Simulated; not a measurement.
All numbers below come from an electronic-structure code, DFT PBE, scalar-relativistic, plane waves, PAW. Settings: cutoff 420 eV, Γ-centred meshes spaced at most about 0.3 Å⁻¹, and about 0.25 Å⁻¹ or finer for metals (2π included), Gaussian smearing. No spin polarisation.

Each guess is relaxed in cell and atoms at zero pressure, on a coarse mesh first where it starts far from rest and then on a converged one. The steps can't lower the symmetry of the start, but it can rise. Energies are static (0 K, no zero-point motion).

Two unrelaxed guesses for Mg4Se:

A.

Space group I-43m (No. 217). a = 6.036 Å, b = 6.036 Å, c = 6.036 Å, α = 90.00°, β = 90.00°, γ = 90.00°
| atom | site | symmetry | x | y | z |
| --- | --- | --- | --- | --- | --- |
| Mg | 8c | .3m | 0.3153 | 0.6847 | 0.3153 |
| Se | 2a | -43m | 0.0000 | 0.0000 | 0.0000 |

B.

Space group I4/mmm (No. 139). a = 4.339 Å, b = 4.339 Å, c = 10.508 Å, α = 90.00°, β = 90.00°, γ = 90.00°
| atom | site | symmetry | x | y | z |
| --- | --- | --- | --- | --- | --- |
| Mg | 4e | 4mm | 0.0000 | 0.0000 | 0.3800 |
| Mg | 4d | -4m2 | 0.0000 | 0.5000 | 0.2500 |
| Se | 2a | 4/mmm | 0.0000 | 0.0000 | 0.0000 |

Problem. Which guess leads to the lower structure, and by how much?

Solution. B ends lower, by 28 meV/atom. A: I-43m at 22.0 Å³/atom → Im-3m at 26.4 Å³/atom; B: I4/mmm at 19.8 Å³/atom → I4/mmm at 24.1 Å³/atom. Counting Mg atoms around Se (those within 1.25 times the shortest such distance or 1.15 times the sum of covalent radii; the shortest distance is added where it is long for a bond), the end of A has Se 8 and the end of B has Se 8 from 3.1 Å. End of A. Conventional cell: a = 6.417 Å. Mg is surrounded by 2 Se at 2.78 Å and 6 Mg at 3.21 Å; Se is surrounded by 8 Mg at 2.78 Å. End of B. Conventional cell: a = 3.849 Å, c = 16.278 Å. Mg on a site of symmetry 4mm has 1 Mg at 2.97 Å, 4 Se at 3.10 Å, 4 Mg at 3.22 Å and 4 Mg at 3.85 Å; around Mg on a site of symmetry -4m2 lie 4 Mg at 2.72 Å and 4 Mg at 3.22 Å; Se has 8 Mg at 3.10 Å.

Ends held by symmetry can be saddle points. Neither end is the lowest form computed: that has space group P-3m1 (No. 164) and lies 299 meV/atom below the better end. For metals, differences of a few meV/atom aren't resolved. Some types were kept out of the candidates beforehand, so the set may lack a known form.
